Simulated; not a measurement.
Relaxed sheet of LaN:

```
La N
1.0
     3.51998    0.00000    0.00000
     0.00000    3.51998    0.00000
     0.00000    0.00000   28.00000
La N
1 1
Direct
  0.00000 0.00000 0.49999
  0.50000 0.50000 0.50001
```

These are results of DFT PBE+D3(BJ), scalar-relativistic, plane waves, PAW, not measurements. Settings: cutoff 420 eV, Γ-centred mesh 12×12×1 on the computed 2-atom cell, Gaussian smearing of 0.10 eV; no spin polarisation. The sheet is isolated along c (Coulomb cut-off).

Atoms relax at each strain; gaps are the least on the k mesh and, where one was run, the band path; stress is positive in compression; a small gap beside an unstrained semimetal counts as not resolved, since a crossing can lie between the k points. Unstrained, the gap is none (metal or semimetal) and the thickness 0.000 Å.

Under strain along x (y held):

```tsv
strain (%)	ΔE (meV/cell)	σxx (N/m)	σyy (N/m)	gap	thickness (Å)
-2	16.0	2.05	0.70	none (metal or semimetal)	0.000
+2	?	?	?	?	?
+5	91.3	-4.71	-1.31	none (metal or semimetal)	0.000
```

(1) Fill in the missing row.

Spin-orbit coupling is left out, which matters for the bands of heavy elements. Empty f levels come out too low without a Hubbard U and can form the conduction band's edge or flat bands above it. The sheet is a generated trial structure of the square type, which may not exist.

Answers

(1) ΔE (meV/cell): 14.7, σxx (N/m): -1.95, σyy (N/m): -0.59, gap: none (metal or semimetal), thickness (Å): 0.000.

The stresses at ±2 % give C11 = 100 N/m along the strain and C12 = 32 N/m across it. The energy's curvature, (ΔE₊ + ΔE₋)/(ε²·A) with A = 12.39 Å², gives 99 N/m for C11.

Wall time of the runs with 2 atoms in the input, where recorded: PBE+D3(BJ) relaxation (3 runs), 19 to 22 s each; PBE+D3(BJ) cell relaxation, 56 s. They ran on 2 threads of Arm Neoverse N1. Launch command: `dft run input.yaml --threads 2 --pin off --max-ram 4096MiB --backend cpu --events-out ev --progress --plain --runs-dir out`. This isn't a like-for-like benchmark. The hosts were shared, and the program was a development build.
